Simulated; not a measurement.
# One structure, 3 elements: TiRu, ZrRu, HfRu

Plane-wave DFT with scalar-relativistic PAW potentials, cutoff 420 eV, Γ-centred meshes chosen by cell and gap, Gaussian smearing with energies taken to zero width. Every cell was relaxed (cell and atoms) in a run of its own, within the symmetry of its start. Functional: PBE.

All members share space group P6_3/mmc and the same sites; only the element on one set of sites changes (Ti, Zr, Hf). Members needn't be the stable form of their composition. Energies over the elements, where given, are against the elements' standard states in the same functional (H₂, N₂, O₂ and halogens uncorrected, Hg as a solid). The first member:

Space group P6_3/mmc (No. 194). a = 2.957 Å, b = 2.957 Å, c = 7.996 Å, α = 90.00°, β = 90.00°, γ = 120.00°
| atom | site | symmetry | x | y | z |
| --- | --- | --- | --- | --- | --- |
| Ti | 2a | -3m. | 0.0000 | 0.0000 | 0.0000 |
| Ru | 2c | -6m2 | 0.3333 | 0.6667 | 0.2500 |

```tsv
compound	V (Å³/atom)	a (Å)	c (Å)	energy over elements (eV/atom)
TiRu	15.14	2.957	7.996	-0.318
HfRu	17.89	3.180	8.167	-0.256
```

Predict the member with Zr.

V (Å³/atom) 18.24, a (Å) 3.219, c (Å) 8.131, energy over elements (eV/atom) -0.186. Interpolating linearly in period between Ti and Hf would give 16.51 Å³/atom (9.5 % too small), with -0.287 eV/atom over the elements. Over the whole series the volume has no steady trend down the group (least for Ti); all are metallic on the mesh; binding against the elements is strongest for Ti. Hf is no larger than Zr here (17.89 against 18.24 Å³/atom), as one expects from the lanthanide contraction and relativistic shrinking of 6s.

Spin-orbit coupling is left out, which matters for the bands of heavy elements.

Cost: 7 timed runs behind this (inputs of 2 to 4 atoms) took 5.1 s to 2.4 min of wall time each (median 16 s), on 1 to 4 threads of Intel Xeon Platinum 8375C (Ice Lake) or Intel Xeon Platinum 8488C (Sapphire Rapids), where recorded. Launch command of the longest: `dft run input.yaml --threads 1 --pin off --max-ram 2560MiB --backend cpu --events-out ev --progress --plain --runs-dir out`. Some hosts were shared, and the program was a development build.
